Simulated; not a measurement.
This input for ScIn3 (AuCu3-type structure) was spoiled on purpose:

```yaml
crystal:
  lattice:
    - [4.4533628063, 0.0, 0.0]
    - [0.0, 4.4533628063, 0.0]
    - [0.0, 0.0, 4.4533628063]
  atoms:
    - { symbol: Sc, position: [0.0, 0.0, 0.0] }
    - { symbol: In, position: [0.0, 0.5, 0.5] }
    - { symbol: In, position: [0.5, 0.5, 0.0] }
    - { symbol: In, position: [0.5, 0.0, 0.5] }
basis:
  ecutwfc: 420
  ecutrho_ratio: 4
kpoints:
  mp_grid: { grid: [1, 1, 1] }
hamiltonian:
  xc: pbesol
scf:
  occupations: { method: gaussian, width: 0.05 }
  max_iter: 80
output:
  forces: true
  stress: true
```

Launched as:
```sh
dft run input.yaml --threads 4 --pin off --max-ram 4096MiB --backend cpu --events-out ev --progress --plain --runs-dir out
```

**Question.** What is wrong with it?

**Answer.** One k-point for a small cell. Against the sound input: kpoints.mp_grid.grid: [8, 8, 8] → [1, 1, 1] (the cap on iterations is only a precaution).

What the program printed:

```
SCF iter   1: F=—  HF=-18685.516119 eV  |F-HF|=—  |Δ(HF+E_count)|=         —  Δρ=3.15e-2  dr2=1.78e0
SCF iter   2: F=—  HF=-18685.125027 eV  |F-HF|=—  |Δ(HF+E_count)|=   3.91e-1  Δρ=1.54e-2  dr2=1.14e-1
SCF iter   3: F=—  HF=-18685.120993 eV  |F-HF|=—  |Δ(HF+E_count)|=   4.03e-3  Δρ=7.60e-3  dr2=2.23e-2
SCF iter   4: F=—  HF=-18685.127065 eV  |F-HF|=—  |Δ(HF+E_count)|=   6.07e-3  Δρ=9.58e-4  dr2=7.41e-4
SCF iter   5: F=—  HF=-18685.127362 eV  |F-HF|=—  |Δ(HF+E_count)|=   2.97e-4  Δρ=2.83e-4  dr2=7.50e-5
SCF iter   6: F=—  HF=-18685.127375 eV  |F-HF|=—  |Δ(HF+E_count)|=   1.30e-5  Δρ=6.23e-5  dr2=3.86e-6
SCF iter   7: F=—  HF=-18685.127379 eV  |F-HF|=—  |Δ(HF+E_count)|=   4.87e-6  Δρ=1.22e-5  dr2=1.15e-7
SCF iter   8: F=-18685.127380 eV  HF=-18685.127380 eV  |F-HF|=5.42e-10  |Δ(HF+E_count)|=   1.95e-7  Δρ=1.05e-6  dr2=5.02e-10
```

```
SCF 1 converged in 8 iterations: F = -18685.127380 eV  dr2 = 5.02e-10
SCF converged after 8 iterations
Free energy (F): -18685.127380 eV
E sigma→0 (E₀):  -18685.127380 eV
Fermi energy:    11.486559 eV
--- Forces (eV/Å), atoms counted from 1 ---
  atom   1  Sc     0.00000000     0.00000000     0.00000000
  atom   2  In     0.00000000     0.00000000     0.00000000
  atom   3  In     0.00000000     0.00000000     0.00000000
  atom   4  In     0.00000000     0.00000000     0.00000000
--- Stress (GPa, compression-positive) ---
        4.330863       0.000000       0.000000
        0.000000       4.330863       0.000000
        0.000000       0.000000       4.330863
  P = ⅓ Tr σ = 4.3309 GPa (43.309 kbar)
```

The run converged all the same, so nothing but a comparison shows the fault. Its energy lies 990 meV/atom from the sound one.  The run before the change (PBEsol, 420 eV, 8×8×8 mesh) gave:

```tsv
run	P (GPa)	gap on the mesh (eV)	cell moment (μB)	largest force component (eV/Å)
sound	0.0	metal	–	0.000
spoiled	4.3	2.29	–	0.000
```

The start was a prototype's sites filled with these elements; the Crystallography Open Database holds the compound in this structure.

Time and hardware: of two timed runs behind this (inputs of 4 atoms), the shorter took 0.65 s of wall time and the longer 14 s, on 4 threads (processor not recorded). Of these: PBEsol single point, 14 s. The program was a development build.
